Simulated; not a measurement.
## Formation energy of LaPb3 in the AuCu3-type structure

Method: r²SCAN, scalar-relativistic; no spin polarisation; PAW, 500 eV, Γ-centred 8×8×8 mesh, 0.05 eV Gaussian smearing; PAW files: the program's generated set soft_2.

The start was a prototype's sites filled with these elements; the Crystallography Open Database holds the compound in this structure.

It takes space group Pm-3m (No. 221, cubic). The conventional cell has a = 4.949 Å, b = 4.949 Å, c = 4.949 Å, α = 90.00°, β = 90.00°, γ = 90.00°. La (site symmetry m-3m) is surrounded by 12 Pb at 3.50 Å. Around Pb (site symmetry 4/mmm) lie 4 La at 3.50 Å and 8 Pb at 3.50 Å. (Shells end 15 % past the nearest neighbour.)

The elements were computed in their standard states with the same datasets, cutoff and functional. Absolute energies hang on the potentials; compare differences alone.

Energy of the relaxed cell (4 atoms, smearing extrapolated to zero): -42029.440 eV. Elements, in eV/atom: La -6264.678, Pb -11920.859.

What is the formation energy?

[-42029.440 − (1 × -6264.678 + 3 × -11920.859)] / 4 = -0.55 eV/atom, or -53 kJ per mole of atoms.

The value is for 0 K, without zero-point energy. A negative value shows stability against the elements alone, not against other compounds or structures.

The calculation's cell holds 53 valence electrons, an odd number. Without magnetic order each band takes two, so one stays part-filled and the crystal must be a metal. (Only strong correlation, outside this picture, could make a Mott insulator of it.)

Spin–orbit coupling, which matters for such heavy elements, is left out.

The r2SCAN single point behind this (4 atoms in its input) took 40 s on 4 threads of Intel Xeon Platinum 8259CL (Skylake/Cascade Lake), with a peak memory of 0.95 GiB. Launch command: `dft run input.yaml --threads 4 --pin off --max-ram 7168MiB --backend cpu --events-out ev --progress --plain --runs-dir out`. The host was shared with other jobs. The program was a development build.
